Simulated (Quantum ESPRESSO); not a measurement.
Crystal: Pt2SeS.

```
Pt Se S
1.0
     4.41594    0.00000    0.00000
    -2.20797    3.82432    0.00000
     0.00000    0.00000    4.63674
Pt Se S
2 1 1
Direct
  0.33333 0.66667 0.00000
  0.66667 0.33333 0.00000
  0.00000 0.00000 0.00000
  0.00000 0.00000 0.50000
```

The cell was built by a generator and needn't be a form met in nature.

* Program: Quantum ESPRESSO 7.5
* Task: phonons
* Functional: LDA
* Potentials or basis: PseudoDojo 0.4.1 SR LDA standard
* Cutoff: 1170 eV
* Density cutoff: 4680 eV
* k mesh: 2 × 2 × 2, shifted
* Occupations: fermi-dirac, width 0.05 eV
* Spin: no spin polarisation
* Target pressure: 10 GPa
* Form of the LDA correlation: PW92
* Mixing beta: 0.5
* Most SCF iterations: 120
* SCF threshold: 8e-10 Ry

The cell and the atoms were relaxed first at 10 GPa, to 19.07 Å³/atom (a = 4.407 Å, b = 4.407 Å, c = 4.534 Å, α = 90.00°, β = 90.00°, γ = 120.00°), and the response was taken there.

The first run showed a gap, so the response started from a second, tighter run with fixed occupations.

Problem. Which optical modes does the crystal have at the zone centre, and which show in infrared and Raman spectra?

Solution. The optical modes are 2E1u + B1g + 2A2u + E2g. Infrared active: 2E1u + 2A2u. Raman active: E2g.

Optical modes at Γ, degenerate ones joined, polar ones without the macroscopic field:
```csv
cm⁻¹,components,symmetry,active in
247i,2,E1u,IR
25,1,B1g,silent
45,1,A2u,IR
213,2,E1u,IR
256,2,E2g,Raman
333,1,A2u,IR
```

Caveat: the k mesh is coarse (spacing up to 0.82 Å⁻¹), so the values aren't converged; some modes are imaginary; the cell is more than 3 GPa from zero pressure, which shifts response properties; the gap on the mesh is small and may close between mesh points, in which case fixed occupations spoil the response.

Cost: the LDA phonon run behind this took 3.2 min on 4 MPI ranks of Intel Xeon Platinum 8259CL (Skylake/Cascade Lake). The host was shared with other jobs.
